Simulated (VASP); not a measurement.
CdTe (wurtzite): one LDA single-point calculation in two programs

```yaml
crystal:
  lattice:
    - [4.63411, 0.00000, 0.00000]
    - [-2.31705, 4.01326, 0.00000]
    - [0.00000, 0.00000, 7.59631]
  atoms:
    - { symbol: Cd, position: [0.33333, 0.66667, 0.00027] }
    - { symbol: Cd, position: [0.66667, 0.33333, 0.50027] }
    - { symbol: Te, position: [0.33333, 0.66667, 0.37473] }
    - { symbol: Te, position: [0.66667, 0.33333, 0.87473] }
```

The two codes use different PAW datasets and cutoffs. VASP's cell holds 36 valence electrons and the unnamed code's 72. LDA means the Perdew–Zunger form with relativistic exchange in VASP and the Perdew–Wang form in the unnamed code. The unnamed code's stress includes a Pulay correction; VASP's doesn't.

Cutoffs: 520 eV in VASP, 420 eV in the unnamed code. k meshes: 6×6×4 and 6×6×4.

```tsv
	VASP	unnamed code
gap between bands v and c	0.47 eV	0.44 eV
least direct gap	0.47 eV	0.44 eV
pressure	-2.5 GPa	-2.7 GPa
```

Band v is the last that the valence electrons fill when counted band by band, and c is the next. Levels in eV from the top of v, the unnamed code:

```
point    v−1      v     c   c+1
    Γ   0.00   0.00  0.44  1.44
    M  -1.36  -0.74  2.33  2.47
    K  -1.86  -1.68  3.29  3.93
    A  -0.40  -0.40  1.80  1.80
    L  -1.31  -1.31  2.10  2.10
    H  -1.11  -1.11  2.74  2.74
```

VASP:

```tsv
point	v−1	v	c	c+1
Γ	0.00	0.00	0.47	1.45
M	-1.37	-0.75	2.33	2.49
K	-1.87	-1.69	3.27	3.95
A	-0.40	-0.40	1.82	1.82
L	-1.31	-1.31	2.10	2.10
H	-1.11	-1.11	2.74	2.74
```

Run time: the LDA single point behind this (4 atoms in its input) took 81 s on one MPI rank of Intel Xeon Platinum 8488C. The command was `mpirun -np 1 vasp_std`. The host was shared with other jobs, which can slow a run.
